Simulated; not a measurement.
**Calculated coordination and 181Ta quadrupole coupling for Ta5Si3 at a changed volume**

Cell: a COD entry, relaxed with PBE at fixed cell and then changed (volume scaled by 0.94, ions relaxed).

Space group I4/mcm (No. 140); a = 6.3840, c = 11.6306 Å.

```
site  Wyckoff  site symmetry       x       y       z
 Ta1      16l            ..m  0.1645  0.6645  0.1507
 Ta9       4c          4/m..  0.0000  0.0000  0.0000
Si11       4a            422  0.0000  0.0000  0.2500
Si13       8h           m.2m  0.8700  0.3700  0.5000
```

One atom of each set is listed; the run and its k-mesh use a cell of 16 atoms with edges of 7.36, 7.36, 7.36 Å.

All values are calculated (DFT, PBE, plane waves and PAW, scalar-relativistic, 420 eV cutoff, Γ-centred 8×8×8 k-points, Fermi–Dirac smearing 0.05 eV), not measured.

Q(181Ta) = 3170 mb.

Problem. Rank these Ta sites by |C_Q|, smallest first.
A. Ta1: 5 Si at 2.55–2.65 Å, 6 Ta at 2.78–3.12 Å; also 5 Ta at 3.37–3.51 Å
B. Ta9: 6 Si at 2.50–2.91 Å, 8 Ta at 2.96 Å

Solution. A (696 MHz, η = 0.80), B (1019 MHz, η = 0.00).

An axis of threefold or higher order runs through Ta9, so V_zz lies along it and η is zero.

With no gap above 0.1 eV, as in a metal, the gradients converge slowly in k; expect changes of a tenth or more on a denser mesh. Without spin–orbit coupling the gradients at and beside Ta can be off by some per cent, at some sites by more. With these PAW files V_zz is typically within 2 to 3 % of all-electron values, but misses above 10 % occur on Ta. At this changed cell the PBE pressure is 20 GPa.

The run behind this (16 atoms in its input) took 45 s of wall time on 4 threads of Intel Xeon Platinum 8488C (Sapphire Rapids), with a peak memory of 1.6 GiB. Launch command: `dft run input.yaml --threads 4 --pin off --max-ram 8192MiB --backend cpu --events-out ev --progress --plain --runs-dir out`. The host was shared, and the program was a development build.
